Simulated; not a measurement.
# GePd: reading a single point

```xyz
8
Lattice="5.8120 0.0000 0.0000 0.0000 3.5085 0.0000 0.0000 0.0000 6.3667" Properties=species:S:1:pos:R:3 pbc="T T T"
Ge    1.0287    0.8771    3.6430
Ge    1.8773    2.6313    0.4597
Ge    3.9348    0.8771    5.9071
Ge    4.7833    2.6313    2.7237
Pd    0.0250    0.8771    1.2135
Pd    2.8810    2.6313    4.3969
Pd    2.9310    0.8771    1.9699
Pd    5.7871    2.6313    5.1532
```

Method: PBE, no spin polarisation; PAW, plane waves to 420 eV, 5×7×4 Γ-centred mesh, fermi-dirac occupations (width 0.0129 eV), atoms fixed.

**Forces.** The largest is on Ge3 (and as large on other atoms): 0.38 eV/Å, components (0.37, 0.00, -0.08). It makes 54° with the line to a nearest neighbour, Pd5 at 2.53 Å.
**Charges.** Bader charges in e: Ge +0.36, Pd -0.36. In the mean Ge gives up most and Pd takes most.
**Electronic structure.** It is a metal, with about 2.5 states/eV a cell as the mean within 0.25 eV of the Fermi level, mostly Ge p (49 %), Pd d (34 %) and Ge s (13 %).
**Stress.** The pressure is 2.4 GPa (compression positive), so with the atoms held at these fractions the cell would first expand. The principal stresses 1.9, 2.5, 3.0 GPa differ, so its shape would change too.
**Formation energy.** -0.44 eV an atom against the elements' usual phases (free molecules for gases, crystals otherwise, with no correction for O₂ or N₂), so it is bound against them; other compounds may still compete. Relaxing would lower it.

Origin: a known structure type with other elements, at an estimated volume, so it need not be a known compound.

Time and hardware: the run behind this (8 atoms in its input) needed 1.9 min on one thread (processor not recorded). The program was a development build.
